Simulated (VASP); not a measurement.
Sn2C:

```xyz
3
Lattice="-2.2335 2.2335 3.3863 2.2335 -2.2335 3.3863 2.2335 2.2335 -3.3863" Properties=species:S:1:pos:R:3 pbc="T T T"
Sn    2.2335    0.0000    1.6931
Sn    0.0000    2.2335    1.6931
C     0.0000    0.0000    0.0000
```

The cell was built by a generator and needn't be a form met in nature.

- Program: VASP 6.6.1
- Task: relaxation of cell and atoms
- Functional: PBE
- Potentials or basis: VASP PAW PBE potentials, release 64 (Sn_d, C)
- Cutoff: 520 eV
- k mesh: 7 × 7 × 7
- Occupations: gaussian, width 0.15 eV
- Spin: no spin polarisation

At the start: pressure -2.6 GPa; volume 22.52 Å³/atom.

Where does the relaxation end?

Over 5 steps the energy falls by 11.7 meV/atom and the volume is 21.41 Å³/atom (-4.9 %); space group I4/mmm (No. 139, to 0.05 Å).

Step by step:
```csv
step,energy change (eV),largest force (eV/Å),pressure (GPa),volume (Å³)
1,0.0000,0.0000,-2.61,67.57
2,-0.0319,0.0000,0.26,64.03
3,-0.0320,0.0000,0.31,64.07
4,-0.0320,0.0000,0.09,64.14
5,-0.0351,0.0000,0.06,64.24
```

Final structure:
```
CELL_PARAMETERS angstrom
-2.21318 2.21318 3.27861
2.21318 -2.21318 3.27861
2.21318 2.21318 -3.27861
ATOMIC_POSITIONS crystal
Sn 0.25000 0.75000 0.50000
Sn 0.75000 0.25000 0.50000
C 0.00000 0.00000 0.00000
```

Time and hardware: the PBE cell relaxation behind this (3 atoms in its input) took 53 s on one MPI rank of Intel Xeon Platinum 8488C (Sapphire Rapids). Command: `mpirun -np 1 vasp_std > vasp.out`. The host was shared, so the time is rough.
